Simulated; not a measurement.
Method: DFT PBE, scalar-relativistic, plane waves, PAW. All cells share a 420 eV cutoff and Γ-centred k meshes spaced about 0.3 Å⁻¹ or finer (0.25 for metals, 2π included). No spin polarisation.

All energies are static (0 K, no zero-point motion).

Two forms of Sn₅H were relaxed alike.

1.

```
CELL_PARAMETERS angstrom
2.72463 1.57306 5.61610
-2.72463 1.57306 5.61610
0.00000 -3.14613 5.61610
ATOMIC_POSITIONS crystal
Sn 0.00000 0.00000 0.00000
Sn 0.81680 0.81680 0.81680
Sn 0.18320 0.18320 0.18320
Sn 0.61774 0.61774 0.61774
Sn 0.38226 0.38226 0.38226
H 0.50000 0.50000 0.50000
```

2.

```
CELL_PARAMETERS angstrom
-1.69472 1.69472 12.49460
1.69472 -1.69472 12.49460
1.69472 1.69472 -12.49460
ATOMIC_POSITIONS crystal
Sn 0.00000 0.00000 0.00000
Sn 0.39681 0.39681 0.00000
Sn 0.60319 0.60319 0.00000
Sn 0.20178 0.20178 0.00000
Sn 0.79822 0.79822 0.00000
H 0.50000 0.50000 0.00000
```

**Question.** Which is lower in energy, and by how much?

**Answer.** Cell 1 is lower, by 24 meV/atom. Cell 1 has space group R-3m (No. 166), 24.1 Å³/atom and no gap on its mesh; cell 2 has space group I4/mmm (No. 139), 23.9 Å³/atom and no gap. Counting Sn atoms around H (those within 1.25 times the shortest such distance or 1.15 times the sum of covalent radii, 1.27 where that leaves under three), cell 1 has H 2 and cell 2 has H 6. Even the lower one lies +0.19 eV/atom against the reference forms of the elements (uncorrected), so neither is stable at this level. In cell 1, Sn on a site of symmetry -3m has 8 Sn at 3.09–3.25 Å; Sn on a site of symmetry 3m has 5 Sn at 3.09–3.35 Å, 3 H at 3.16 Å and 3 Sn at 3.58 Å; H has 2 Sn at 1.98 Å and 6 Sn at 3.16 Å; 1 more site not described. In cell 2, Sn on a site of symmetry 4/mmm has 4 H at 2.40 Å and 12 Sn at 3.39–3.52 Å; around Sn on a site of symmetry 4mm lie 1 H at 2.58 Å and 12 Sn at 3.39–3.52 Å; around H lie 4 Sn at 2.40 Å and 2 Sn at 2.58 Å; 1 more site not described. Both come from trial cells of a structure search, whose lowest cell (P-3m1, 33.4 Å³/atom) lies 119 meV/atom below the lower of the two.

The k mesh leaves some 4 meV/atom of noise in the energy of each metallic cell. With hydrogen, zero-point motion can shift such differences by 10 meV/atom or more. Cells relaxed within their symmetry can be saddle points. Some types were kept out of the candidates beforehand, so the set may lack a known form.

Cost: 3 of the runs behind this (PBE cell relaxation; inputs of 6 to 12 atoms) took 47 s to 8.3 min of wall time each, on one thread of Arm Neoverse V2. Launch command: `dft run input.yaml --threads 1 --pin off --max-ram 2560MiB --backend cpu --events-out ev --progress --plain --runs-dir out`. The hosts were shared, and the program was a development build.
